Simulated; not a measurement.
Rocksalt RbCl, relaxed with r2SCAN in a PAW code. It is cubic, Fm-3m (No. 225); conventional cell a = 6.612 Å, 36.13 Å³ an atom. Around Rb lie 6 Cl at 3.31 Å; around Cl lie 6 Rb at 3.31 Å.

The axes x, y and z are those of this cell:
```yaml
crystal:
  lattice:
    - [0.00000, 3.30581, 3.30581]
    - [3.30581, 0.00000, 3.30581]
    - [3.30581, 3.30581, 0.00000]
  atoms:
    - { symbol: Rb, position: [0.00000, 0.00000, 0.00000] }
    - { symbol: Cl, position: [0.50000, 0.50000, 0.50000] }
```

Unstrained: PBE gives a direct gap of 4.957 eV at Γ. r2SCAN gives a direct gap of 5.556 eV at Γ. The HSE06 gap is direct at Γ: 6.250 eV. Meshes: PBE 6×6×6, r2SCAN 6×6×6, HSE06 4×4×4. Strains are changes of length per length, and xy shears are angles. After each strain the atoms were relaxed again with r2SCAN in this cell and within any symmetry left, so distortions that break it or need a larger cell weren't tested; points keep the names that they have in the unstrained zone. Spin-unpolarised throughout; all numbers are computed.

(1) One strain changed the r2SCAN stress by xx -0.86, yy -0.86, zz -0.86 GPa (compression positive) and the gap by -0.183 eV (PBE), -0.183 eV (r2SCAN), -0.196 eV (HSE06). Which kind of strain was it, and roughly how large?

(2) Estimate what uniaxial -1.5 % along [111], other directions held does to the gap.

(3) Apply xy shear, engineering strain (angle) -4.0 %. How far does the gap move, against the unstrained cell?

(4) One strain changed the r2SCAN stress by xx +2.81, yy +2.81, zz +2.81 GPa (compression positive) and the gap by +0.414 eV (PBE), +0.422 eV (r2SCAN), +0.443 eV (HSE06). Which kind of strain was it, and roughly how large?

(5) Apply uniaxial +5.0 % along z, other directions held. How far does the gap move, against the unstrained cell?

## Answers

(1) Isotropic +2.0 % on every length. The pattern of the stress gives the kind; the size needs the stiffness, so it is an estimate.

(2) PBE: the gap goes from 4.957 to 4.991 eV (+0.035 eV); with r2SCAN the top three valence levels at Γ, degenerate before, become 1+2 from the top over 19 meV. r2SCAN: the gap goes from 5.556 to 5.591 eV (+0.035 eV). HSE06: the gap goes from 6.250 to 6.288 eV (+0.038 eV). The r2SCAN energy rises by 0.7 meV an atom.

(3) PBE: the gap goes from 4.957 to 4.925 eV (-0.032 eV); with r2SCAN the top three valence levels at Γ, degenerate before, become 1+1+1 from the top over 52 meV. r2SCAN: the gap goes from 5.556 to 5.525 eV (-0.032 eV). HSE06: the gap goes from 6.250 to 6.218 eV (-0.032 eV). The r2SCAN energy rises by 0.9 meV an atom.

(4) Isotropic -4.0 % on every length. The pattern of the stress gives the kind; the size needs the stiffness, so it is an estimate.

(5) PBE: the gap goes from 4.957 to 4.786 eV (-0.171 eV); with r2SCAN the top three valence levels at Γ, degenerate before, become 2+1 from the top over 43 meV. r2SCAN: the gap goes from 5.556 to 5.382 eV (-0.174 eV). HSE06: the gap goes from 6.250 to 6.068 eV (-0.182 eV). The r2SCAN energy rises by 8.7 meV an atom.

Spin-orbit coupling is left out.

The meshes of the hybrids are coarse, so their gaps aren't converged to the digits shown.

The splittings at Γ are without spin-orbit coupling, which regroups them where it is of like size.

Wall-clock times with 2 atoms in the input: PBE single point (6 runs), 0.54 to 1.1 s each; r2SCAN single point (6 runs), 1.3 to 3 s each; HSE06 single point (6 runs), 8.9 to 16 s each. They ran on 4 threads of Arm Neoverse V1. Launch command: `dft run input.yaml --threads 4 --pin off --max-ram 4608MiB --backend cpu --events-out ev --progress --plain --runs-dir out`. This isn't a like-for-like benchmark. The hosts were shared with other jobs. The program was a development build.
